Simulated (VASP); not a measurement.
Crystal: BaIn2As2.

```xyz
20
Lattice="10.2746 0.0000 0.0000 0.0000 4.3005 0.0000 -1.2938 0.0000 13.2688" Properties=species:S:1:pos:R:3 pbc="T T T"
Ba    0.8914    2.1503   10.4250
Ba    8.0894    2.1503    2.8438
Ba    5.1373    0.0000    0.0000
Ba   -0.6469    0.0000    6.6344
In    1.6475    2.1503    4.4136
In    7.3333    2.1503    8.8552
In    3.9476    2.1503    2.9605
In    5.0333    2.1503   10.3082
In    1.0977    0.0000    0.9122
In    7.8832    0.0000   12.3565
In    3.3233    0.0000    7.4053
In    5.6576    0.0000    5.8635
As    1.7089    2.1503    7.0898
As    7.2720    2.1503    6.1790
As    2.7228    2.1503    0.4949
As    6.2580    2.1503   12.7738
As    0.2353    0.0000    3.4971
As    8.7455    0.0000    9.7717
As    5.5685    0.0000    3.1743
As    3.4123    0.0000   10.0945
```

The cell comes from a database or a generator and needn't be the stable form of this composition.

| Item | Value |
| --- | --- |
| Program | VASP 6.6.1 |
| Task | relaxation of cell and atoms |
| Functional | PBE |
| Potentials or basis | VASP PAW PBE potentials, release 64 (Ba_sv, In, As) |
| Cutoff | 300 eV |
| k mesh | 2 × 3 × 1 |
| Occupations | gaussian, width 0.03 eV |
| Spin | no spin polarisation |

At the start: pressure 2.9 GPa; volume 29.31 Å³/atom.

Problem. Where does the relaxation end?

Solution. Over 27 steps the energy falls by 20.9 meV/atom and the volume is 31.12 Å³/atom (+6.2 %); space group P2/m (No. 10, to 0.05 Å).

Step by step:
```csv
step,energy change (eV),largest force (eV/Å),pressure (GPa),volume (Å³)
1,0.0000,0.4317,2.91,586.29
2,-0.3278,0.2399,-0.80,632.60
3,-0.3539,0.1942,-0.09,622.01
4,-0.3711,0.1500,-0.04,621.37
5,-0.3829,0.0848,0.06,620.19
6,-0.3913,0.0737,-0.02,621.06
7,-0.3921,0.0688,-0.05,621.44
8,-0.3956,0.0658,0.02,620.44
9,-0.3979,0.0824,0.12,619.00
10,-0.4008,0.0658,0.02,620.44
11,-0.4023,0.0566,-0.12,622.42
12,-0.4044,0.0601,-0.09,622.07
13,-0.4078,0.0714,0.00,621.03
14,-0.4104,0.0521,0.03,620.78
15,-0.4130,0.0458,0.09,620.20
16,-0.4149,0.0441,0.02,621.45
17,-0.4153,0.0539,-0.08,623.25
18,-0.4154,0.0506,-0.05,622.66
19,-0.4163,0.0336,-0.01,622.21
20,-0.4164,0.0258,0.02,621.90
21,-0.4169,0.0170,0.00,622.11
22,-0.4170,0.0248,-0.01,622.27
23,-0.4174,0.0126,0.00,622.23
24,-0.4175,0.0254,0.00,622.18
25,-0.4176,0.0143,0.01,622.08
26,-0.4177,0.0168,0.01,622.01
27,-0.4178,0.0092,-0.01,622.38
```

Final structure:
```
Ba In As
1.0
    10.39413    0.00000    0.00887
     0.00000    4.46019    0.00000
    -1.29685    0.00000   13.42399
Ba In As
4 8 8
Direct
  0.19766 0.50000 0.78063
  0.80234 0.50000 0.21937
  0.50000 0.00000 0.00000
  0.00000 0.00000 0.50000
  0.19321 0.50000 0.32938
  0.80679 0.50000 0.67062
  0.40389 0.50000 0.21996
  0.59611 0.50000 0.78004
  0.11457 0.00000 0.06879
  0.88543 0.00000 0.93121
  0.39248 0.00000 0.55735
  0.60752 0.00000 0.44265
  0.23072 0.50000 0.53353
  0.76928 0.50000 0.46647
  0.26857 0.50000 0.03314
  0.73143 0.50000 0.96686
  0.04344 0.00000 0.26369
  0.95656 0.00000 0.73631
  0.56416 0.00000 0.23889
  0.43584 0.00000 0.76111
```

Caveat: the k mesh is coarse (spacing up to 0.49 Å⁻¹), so the values aren't converged.

Time and hardware: the PBE cell relaxation behind this (20 atoms in its input) took 7 min (wall time) on 8 MPI ranks of Intel Xeon Platinum 8259CL (Skylake/Cascade Lake). The command was `mpirun -np 8 vasp_std > vasp.out`. The host was shared with other jobs.
